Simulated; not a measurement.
The system is TiS.

```xyz
2
Lattice="3.2476 0.0000 0.0000 0.0000 3.2476 0.0000 0.0000 0.0000 3.2476" Properties=species:S:1:pos:R:3 pbc="T T T"
Ti    0.0000    0.0000    0.0000
S     1.6238    1.6238    1.6238
```

The cell comes from a database or a generator and needn't be the stable form of this composition.

```yaml
Program: an electronic-structure code
Task: relaxation of cell and atoms
Functional: HSE06
Potentials_or_basis: built-in PAW
Cutoff: "420 eV (not typed: the program's choice for these potentials)"
k_mesh: 4 × 4 × 4
Occupations: fermi-dirac, width 0.05 eV
Spin: no spin polarisation
```

At the start: volume 17.13 Å³/atom.

Task: Where does the relaxation end?

Result: It ends after 5 steps and the volume is 14.07 Å³/atom (-17.9 %); space group Pm-3m (No. 221, to 0.05 Å).

Step by step:
```
step  energy change (eV)  largest force (eV/Å)  volume (Å³)
   1              0.0000                0.0000        34.25
   2             -0.4134                0.0000        29.48
   3             -0.4366                0.0000        27.56
   4             -0.4421                0.0000        28.13
   5             -0.4405                0.0000        28.13
```

Final structure:
```
Ti S
1.0
     3.04139    0.00000    0.00000
     0.00000    3.04139    0.00000
     0.00000    0.00000    3.04139
Ti S
1 1
Direct
  0.00000 0.00000 0.00000
  0.50000 0.50000 0.50000
```

Caveat: the k mesh is coarse (spacing up to 0.48 Å⁻¹), so the values aren't converged, least of all with exact exchange; the volume moved by over 15 %; the plane-wave basis is chosen anew once the cell has moved, so the energies of steps on either side of that aren't comparable; the PAW data sets come from PBE, with cores solved anew for the run's functional, which leaves a small shift of forces and pressure.

The HSE06 cell relaxation behind this (2 atoms in its input) took 21 s of wall time on 2 threads of Arm Neoverse V2, with a peak memory of 0.61 GiB. Launch command: `dft run input.yaml --threads 2 --pin off --max-ram 5632MiB --backend cpu --events-out ev --progress --plain --runs-dir out`. The host was shared, so the time is rough. The program was a development build.
